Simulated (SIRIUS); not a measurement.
# ReS2 (P1) in SIRIUS: single point with PBE

Aim: the single point of ReS2 with PBE.

All numbers are computed with SIRIUS 7.10.0; they aren't measurements. Logs are shortened: lines on timing, memory, paths and dates and some standing lists are left out, and cuts for length are marked. The log counts tension as positive stress, the text compression.

**1. The cell of the first run**

The typed cell holds 3 atoms: a = 4.075 Å, b = 4.075 Å, c = 4.075 Å, α = 60.00°, β = 60.00°, γ = 60.00°.

The cell was built by a generator and needn't be a form met in nature.

**2. Single point, PBE (atoms moved at random, drawn with an rms of 0.05 Å)**

Contents of sirius.json:

```json
{
  "control": {
    "processing_unit": "cpu",
    "verbosity": 2,
    "num_bands_to_print": 22,
    "print_forces": true,
    "print_stress": true
  },
  "parameters": {
    "electronic_structure_method": "pseudopotential",
    "xc_functionals": ["XC_GGA_X_PBE", "XC_GGA_C_PBE"],
    "gk_cutoff": 8.5,
    "pw_cutoff": 17.0,
    "ngridk": [8, 8, 8],
    "shiftk": [0, 0, 0],
    "smearing": "fermi_dirac",
    "smearing_width": 0.0018374661,
    "num_bands": 22,
    "num_mag_dims": 0,
    "num_dft_iter": 100,
    "energy_tol": 1e-08,
    "density_tol": 1e-06
  },
  "iterative_solver": {
    "type": "davidson",
    "min_tolerance": 1e-09,
    "tolerance_scale": [0.1, 0.25]
  },
  "mixer": {
    "type": "anderson",
    "beta": 0.7,
    "max_history": 8
  },
  "settings": {
    "tol_ne": 1e-10,
    "pseudo_grid_cutoff": 6.5
  },
  "unit_cell": {
    "lattice_vectors": [
      [0.0, 5.444924574668, 5.444924574668],
      [5.444924574668, 0.0, 5.444924574668],
      [5.444924574668, 5.444924574668, 0.0]
    ],
    "atom_coordinate_units": "lattice",
    "atom_types": ["Re", "S"],
    "atom_files": {
      "S": "S.json",
      "Re": "Re.json"
    },
    "atoms": {
      "Re": [
        [-0.002116, 0.005942, -0.002935]
      ],
      "S": [
        [0.254535, 0.24765, 0.255908],
        [0.74821, 0.739618, 0.751121]
      ]
    }
  }
}
```

Potentials or basis: PseudoDojo 0.4.1 PBE standard (scalar relativistic).

Run with:

```sh
> upf_to_json S.upf
> upf_to_json Re.upf
> OMP_NUM_THREADS=1 sirius.scf --input=sirius.json --output=out.json --task=0
```

Standard output:

```text
[info] SIRIUS version : 7.10.0
[info] number of MPI ranks           : 1
[info] MPI grid                      : 1 1
[info] maximum number of OMP threads : 1
[fft] FFT context for density and potential
[fft] =====================================
[fft]   comm size                             : 1
[fft]   plane wave cutoff                     : 17
[fft]   grid size                             : 45 45 45   total : 91125
[fft]   grid limits                           : -22 22   -22 22   -22 22
[fft]   number of G-vectors within the cutoff : 13407
[fft]   local number of G-vectors             : 13407
[fft]   number of G-shells                    : 736
[fft] FFT context for coarse grid
[fft] =====================================
[fft]   comm size                             : 1
[fft]   plane wave cutoff                     : 17
[fft]   grid size                             : 45 45 45   total : 91125
[fft]   grid limits                           : -22 22   -22 22   -22 22
[fft]   number of G-vectors within the cutoff : 13407
[fft]   local number of G-vectors             : 13407
[fft]   number of G-shells                    : 736
[unit cell] lattice vectors
[unit cell]   a1 :       0.0000000000      5.4449245747      5.4449245747
[unit cell]   a2 :       5.4449245747      0.0000000000      5.4449245747
[unit cell]   a3 :       5.4449245747      5.4449245747      0.0000000000
[unit cell] reciprocal lattice vectors
[unit cell]   b1 :      -0.5769763402      0.5769763402      0.5769763402
[unit cell]   b2 :       0.5769763402     -0.5769763402      0.5769763402
[unit cell]   b3 :       0.5769763402      0.5769763402     -0.5769763402
[unit cell] unit cell volume :       322.85357516 [a.u.^3]
[unit cell] 1/sqrt(omega)    :         0.05565410
[unit cell] MT volume        :         0.00000000 ( 0.00%)
[unit cell] IT volume        :       322.85357516 (100.00%)
[unit cell] number of atom types : 2
[unit cell] type id : 0 symbol : Re mt_radius :  13.770000 num_atoms : 1
[unit cell] type id : 1 symbol :  S mt_radius :  11.450000 num_atoms : 2
[unit cell] total number of atoms : 3
[unit cell] number of symmetry classes : 3
[unit cell] number of PAW atoms : 0
[unit cell] atom id  type id  class id             position                      vector_field
[unit cell] ------------------------------------------------------------------------------------------
[unit cell]      0        0        0     -0.00212   0.00594  -0.00294      0.00000   0.00000   0.00000
[unit cell]      1        1        1      0.25454   0.24765   0.25591      0.00000   0.00000   0.00000
[unit cell]      2        1        2      0.74821   0.73962   0.75112      0.00000   0.00000   0.00000
[unit cell] atom id         position (Cartesian, a.u.)
[unit cell] ---------------------------------------------
[unit cell]      0       0.016373   -0.027502    0.020832
[unit cell]      1       2.741835    2.779324    2.734359
[unit cell]      2       8.116961    8.163744    8.101111
[unit cell] class id : 0 atom id : 0
[unit cell] class id : 1 atom id : 1
[unit cell] class id : 2 atom id : 2
[unit cell] minimum bond length:     4.613036
[... 311 lines left out ...]
[diagonalize] ik:    1   -2.440945   -1.038943   -1.038834   -1.038336   -0.091539    0.080866    0.254468    0.257575    0.273739    0.417168    0.417493    0.446889    0.491131    0.494469    0.598733    0.631357    0.637075    0.703124    0.706354    0.716606    0.748766    0.874608
[diagonalize] ik:    2   -2.440941   -1.039232   -1.038887   -1.038394   -0.073014    0.050300    0.267379    0.268594    0.320286    0.388639    0.391362    0.393896    0.492764    0.499139    0.558028    0.625527    0.633489    0.737453    0.749488    0.756113    0.805736    0.885366
[diagonalize] ik:    3   -2.440936   -1.039528   -1.038936   -1.038446   -0.046561    0.019466    0.280183    0.282822    0.339619    0.365489    0.372067    0.379968    0.472871    0.477381    0.549086    0.640006    0.647280    0.747467    0.802735    0.806896    0.811937    0.910002
[diagonalize] ik:    4   -2.440935   -1.039651   -1.038956   -1.038466   -0.024880   -0.002460    0.284869    0.290292    0.323010    0.366417    0.375352    0.381373    0.461237    0.463722    0.554902    0.647559    0.654391    0.748605    0.786956    0.835366    0.840042    0.940289
[diagonalize] ...
[diagonalize] ik:  255   -2.440931   -1.039592   -1.039129   -1.038709   -0.014412    0.014998    0.190032    0.291313    0.291776    0.383262    0.388785    0.438244    0.486108    0.532153    0.560143    0.623909    0.633749    0.704397    0.754827    0.824135    0.887727    0.888268
[diagonalize] ik:  256   -2.440931   -1.039500   -1.039102   -1.038769   -0.018025    0.014197    0.203788    0.282768    0.289673    0.382250    0.395801    0.452276    0.485378    0.496355    0.581730    0.614083    0.627362    0.702170    0.778739    0.826882    0.860016    0.893342
[diagonalize] ik:  257   -2.440933   -1.039279   -1.039037   -1.038912   -0.025284    0.011352    0.238226    0.277617    0.285565    0.380075    0.398485    0.443862    0.477369    0.483817    0.571317    0.620049    0.628309    0.704882    0.805271    0.831068    0.877689    0.888200
[diagonalize] ik:  258   -2.440934   -1.039095   -1.039026   -1.038966   -0.030986    0.007332    0.268365    0.281707    0.303572    0.378292    0.391291    0.396436    0.468141    0.479576    0.556124    0.640254    0.644315    0.734075    0.779211    0.849071    0.859124    0.899580
[diagonalize] ik:  259   -2.440935   -1.039130   -1.038974   -1.038923   -0.032975    0.005340    0.280007    0.280497    0.334163    0.372245    0.378123    0.379414    0.464148    0.464376    0.552074    0.653929    0.654711    0.756611    0.779869    0.831501    0.832324    0.943804
[find] Charges and magnetic moments
[find] --------------------------------------------------------------------------------
[find] total charge          : 27.000000
[find] Energy
[find] --------------------------------------------------------------------------------
[find] valence_eval_sum               :      -5.65901383
[find] <rho|V^{XC}>                   :     -18.84464666
[find] <rho|E^{XC}>                   :     -23.69946328
[find] <mag|B^{XC}>                   :       0.00000000
[find] <rho|V^{H}>                    :      37.96953883
[find] one-electron contribution      :     -24.78390600 (Ha),     -49.56781200 (Ry)
[find] hartree contribution           :      18.98476941
[find] xc contribution                :     -23.69946328
[find] ewald contribution             :     -79.36424048
[find] PAW contribution               :       0.00000000
[find] smearing (-TS)                 :      -0.00112374
[find] SCF correction                 :       0.00000093
[find] Total energy                   :    -108.86283941 (Ha),    -217.72567883 (Ry)
[find] Free energy (E-TS)             :    -108.86396316 (Ha),    -217.72792632 (Ry)
[find] band gap (eV)                  :       0.00000000
[find] Efermi                         :       0.49512647
[find] iteration : 12, RMS : 2.983935299430e-08, energy difference : -3.298907813587e-10
[find] Hartree energy of density residual : 6.311409345617e-13
[find] bands are converged : false
[find] iterative solver converged : true
[find] converged after 13 SCF iterations!
[find] Charges and magnetic moments
[find] --------------------------------------------------------------------------------
[find] total charge          : 27.000000
[find] Energy
[find] --------------------------------------------------------------------------------
[find] valence_eval_sum               :      -5.65901383
[find] <rho|V^{XC}>                   :     -18.84464666
[find] <rho|E^{XC}>                   :     -23.69946328
[find] <mag|B^{XC}>                   :       0.00000000
[find] <rho|V^{H}>                    :      37.96953883
[find] one-electron contribution      :     -24.78390600 (Ha),     -49.56781200 (Ry)
[find] hartree contribution           :      18.98476941
[find] xc contribution                :     -23.69946328
[find] ewald contribution             :     -79.36424048
[find] PAW contribution               :       0.00000000
[find] smearing (-TS)                 :      -0.00112374
[find] SCF correction                 :       0.00000093
[find] Total energy                   :    -108.86283941 (Ha),    -217.72567883 (Ry)
[find] Free energy (E-TS)             :    -108.86396316 (Ha),    -217.72792632 (Ry)
[find] band gap (eV)                  :       0.00000000
[find] Efermi                         :       0.49512647
[ground_state] === stress tensor components [kbar] ===
[ground_state] === stress_kin ===
[ground_state] -19250.936004   -3.109190   -4.762306
[ground_state]    -3.109190-19250.726685   -2.290236
[ground_state]    -4.762306   -2.290236-19251.133253
[ground_state] === stress_har ===
[ground_state] -5769.489443  234.462137  180.153313
[ground_state]   234.462137-5764.857045  210.436044
[ground_state]   180.153313  210.436044-5766.100829
[ground_state] === stress_ewald ===
[ground_state] 24100.660549  550.678651  419.089372
[ground_state]   550.67865124112.998545  495.238449
[ground_state]   419.089372  495.23844924109.413752
[ground_state] === stress_vloc ===
[ground_state]  5319.300380 -783.133673 -596.856736
[ground_state]  -783.133673 5301.935409 -704.026126
[ground_state]  -596.856736 -704.026126 5307.001414
[ground_state] === stress_xc ===
[ground_state] -4246.365745    1.178041    0.877446
[ground_state]     1.178041-4246.330302    1.065708
[ground_state]     0.877446    1.065708-4246.349958
[ground_state] === stress_core ===
[ground_state]  9513.486251   -0.592387   -0.368032
[ground_state]    -0.592387 9513.423631   -0.549324
[ground_state]    -0.368032   -0.549324 9513.451182
[ground_state] === stress_nonloc ===
[ground_state] -9668.324089    8.689028    6.258391
[ground_state]     8.689028-9668.172428    7.867058
[ground_state]     6.258391    7.867058-9668.081994
[ground_state] === stress_us_nl ===
[ground_state] -9668.324089    8.689028    6.258391
[ground_state]     8.689028-9668.172428    7.867058
[ground_state]     6.258391    7.867058-9668.081994
[ground_state] === stress_total ===
[ground_state]    -1.668100    8.172607    4.391448
[ground_state]     8.172607   -1.728875    7.741574
[ground_state]     4.391448    7.741574   -1.799687
[ground_state] ==== total Forces in Ha/bohr =====
[ground_state] atom:    0, force:      -0.0031409      0.0057263     -0.0047098
[ground_state] atom:    1, force:      -0.0016890     -0.0052610     -0.0012077
[ground_state] atom:    2, force:       0.0048300     -0.0004654      0.0059177
[ground_state] ==== ultrasoft contribution from Qij =====
[ground_state] atom:    0, force:       0.0000000      0.0000000      0.0000000
[ground_state] atom:    1, force:       0.0000000      0.0000000      0.0000000
[ground_state] atom:    2, force:       0.0000000      0.0000000      0.0000000
[ground_state] ==== non-local contribution from Beta-projector =====
[ground_state] atom:    0, force:       0.0002167     -0.0004121      0.0003240
[ground_state] atom:    1, force:      -0.0051186     -0.0008840     -0.0060892
[ground_state] atom:    2, force:       0.0027747      0.0046078      0.0025318
[ground_state] ==== contribution from local potential =====
[ground_state] atom:    0, force:       0.0744844     -0.1327946      0.1117095
[ground_state] atom:    1, force:       0.0406702      0.1220597      0.0300695
[ground_state] atom:    2, force:      -0.1124336      0.0063502     -0.1376559
[ground_state] ==== contribution from core density =====
[ground_state] atom:    0, force:      -0.0006276      0.0011084     -0.0009426
[ground_state] atom:    1, force:       0.0002847      0.0001703      0.0003186
[ground_state] atom:    2, force:      -0.0002508     -0.0002060     -0.0002655
[ground_state] ==== Ewald forces from ions =====
[ground_state] atom:    0, force:      -0.0772143      0.1378245     -0.1158006
[ground_state] atom:    1, force:      -0.0375253     -0.1266071     -0.0255067
[ground_state] atom:    2, force:       0.1147396     -0.0112175      0.1413073
[~DFT_ground_state] local op. applied: 182715
[~DFT_ground_state] evp. work count: 33748
[~DFT_ground_state] number of iterative solver steps: 13366
```

It took 8.7 min on 1 thread of Arm Neoverse V2, shared host; peak memory 2.4 GiB.

Results:

```yaml
Free_energy: -2962.3393 eV
Pressure: 0.2 GPa
Largest_force: 0.414 eV/Å
Band_gap_on_the_k_mesh: none (metal or under the smearing width)
```

Forces in eV/Å, atoms in the order of the input:
```
Re  -0.162  0.294 -0.242
S   -0.087 -0.271 -0.062
S    0.248 -0.024  0.304
```

Stress tensor (GPa, compression positive):
```
 0.17 -0.82 -0.44
-0.82  0.17 -0.77
-0.44 -0.77  0.18
```

Spin-orbit coupling is left out, which matters for the levels of Re.
